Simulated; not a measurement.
## Structure optimisation: lutetium, simple cubic

Computed with DFT, PBEsol, plane waves (420 eV) with PAW, scalar-relativistic. (PAW data from PBE, frozen cores regenerated.)

k-point mesh 10×10×10, Fermi-Dirac smearing 0.1 eV, no spin polarisation. Cell and atoms relax.

Starting structure:

```yaml
crystal:
  lattice:
    - [3.17004, 0.00000, 0.00000]
    - [0.00000, 3.17004, 0.00000]
    - [0.00000, 0.00000, 3.17004]
  atoms:
    - { symbol: Lu, position: [0.00000, 0.00000, 0.00000] }
```

What cell does the relaxation end in?

Pm-3m with a = 3.127 Å; 30.58 Å³ per atom against 31.86 at the start (-4.0 %).

How much energy does the relaxation gain?

4.7 meV per atom.

Path of the relaxation (the plane waves are chosen anew near the end, which can shift the energy a little):

| step | E − E(final) (meV/atom) | V (Å³/atom) | P (GPa) | max force (eV/Å) |
| --- | --- | --- | --- | --- |
| 0 | 4.68 | 31.856 | -1.15 | 0.000 |
| 1 | 0.08 | 30.895 | -0.29 | 0.000 |
| 2 | -0.27 | 30.580 | 0.02 | 0.000 |
| 3 | 0.00 | 30.580 | 0.01 | 0.000 |

The PBEsol relaxation behind this took 2.5 s of wall time on 2 threads of Intel Xeon Platinum 8559C (Emerald Rapids). The host was shared, and the program was a development build.
